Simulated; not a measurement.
Two free-standing sheets computed with an electronic-structure code: WSi₂P₄ (MoSi2N4-type monolayer, relaxed with r2SCAN, a = 3.469 Å); ZnBr₂ (2H monolayer, relaxed with r2SCAN, a = 3.652 Å). Levels count from the vacuum; they are Kohn-Sham or hybrid levels of free sheets, without interface dipoles, strain from stacking or quasiparticle shifts. No spin polarisation and no zero-point or thermal terms; whether a cell exists isn't addressed.

| level | WSi₂P₄ valence top (eV) | WSi₂P₄ conduction bottom (eV) | ZnBr₂ valence top (eV) | ZnBr₂ conduction bottom (eV) |
| --- | --- | --- | --- | --- |
| PBE | -5.07 | -4.56 | -6.73 | -4.05 |
| r2SCAN | -5.20 | -4.63 | -7.11 | -3.84 |
| HSE06 | -5.33 | -4.54 | -7.52 | -3.67 |
| PBE0 | -5.62 | -4.26 | -7.89 | -3.35 |

Work out the band offsets of the pair with HSE06.
Valence offset: -5.33 − (-7.52) = 2.19 eV, with WSi₂P₄ on top. Conduction offset: |-4.54 − (-3.67)| = 0.87 eV, with WSi₂P₄ lower.

Which type of alignment is that, and where do carriers collect?
Type I: both edges of WSi₂P₄ lie inside the gap of ZnBr₂, so electrons and holes collect in WSi₂P₄. All levels in the table give this type.

What is the lattice mismatch?
(3.652 − 3.469)/3.469 = +5.3 %, so a stack forms a moiré pattern or strains both layers.

Do the edges of ZnBr₂ straddle the water redox levels at pH 0, −4.44 and −5.67 eV?
The conduction bottom, -3.67 eV, lies 0.77 eV above H⁺/H₂, and the valence top, -7.52 eV, 1.85 eV below O₂/H₂O: yes, before overpotentials and solvation.

No spin-orbit coupling is included; it can move band edges with weight on the heavy atoms by tenths of an eV.

The meshes of the hybrids are coarse, so their gaps aren't converged to the digits shown.

For some runs the program warns that the potential is rough where the density is thin, which bears on empty states near the vacuum.

Wall-clock times with 3 to 7 atoms in the input: PBE band structure (2 runs), 4.2 to 10 s each; r2SCAN single point (2 runs), 7.4 to 20 s each; PBE relaxation (2 runs), 17 to 50 s each; r2SCAN relaxation (2 runs), 26 to 58 s each; PBE0 single point (2 runs), 84 s to 2.4 min each; HSE06 single point (2 runs), 84 s to 2.4 min each. They ran on 4 threads of AMD EPYC 9R45 (Zen 5) or Arm Neoverse N1. This isn't a like-for-like benchmark. The hosts were shared with other jobs. The program was a development build.
